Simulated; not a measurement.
## Li$_{2}$NiBrO: reading a single point

```yaml
crystal:
  lattice:
    - [-0.02559, 3.20433, 0.00639]
    - [4.22547, -0.03446, -0.02065]
    - [2.12484, 1.57456, -5.33478]
  atoms:
    - { symbol: Ni, position: [0.02262, 0.51099, 0.02432] }
    - { symbol: Li, position: [0.36853, 0.86802, 0.37467] }
    - { symbol: Li, position: [0.77474, 0.11853, 0.59001] }
    - { symbol: O, position: [0.39821, 0.31403, 0.25228] }
    - { symbol: Br, position: [0.71432, 0.63747, 0.68232] }
```

Single point with PBE, with U = 4.52 eV and J = 0.74 eV on Ni d (all-electron-ortho-atomic projectors), spin-orbit coupling. Cutoff 420 eV, PAW datasets, 6×5×4 (shifted by 0, 0, 0.5 steps) k mesh, fermi-dirac filling (width 0.1 eV).

Magnetic state (reached from a saved solution, and it need not be the lowest): Ni1 along (-0.06, -0.29, -0.96).

- Electronic structure: The gap on the k mesh is 1.81 eV; the mesh may miss the band edges, so the true gap of this level can be smaller.
- Forces: The largest is on Li3: 5.06 eV/Å, components (4.63, 0.18, 2.02). It makes 171° with the line to a nearest neighbour, Br5 at 1.90 Å, pointing away from it.
- Stress: The pressure is 11.1 GPa (compression positive), so with the atoms held at these fractions the cell would first expand; the forces are large, so a full relaxation may end otherwise. The principal stresses 3.6, 10.0, 19.8 GPa differ, so its shape would change too.
- Moments: Ni1 0.85 μB of spin moment in small spheres round the atoms, which read low; net size 0.95 μB a cell.

Origin: a cell with a point defect, so it need not be a known compound. Caveats: an odd or shifted mesh can miss the band edges, so this level's true gap may be smaller; atoms or cell far from equilibrium; gaps of Fe, Co and Ni magnets come out low on these datasets; the SCF threshold is loose for a stress.

Cost: the run behind this (5 atoms in its input) needed 3.4 min of wall time on 2 threads (processor not recorded). The program was a development build.
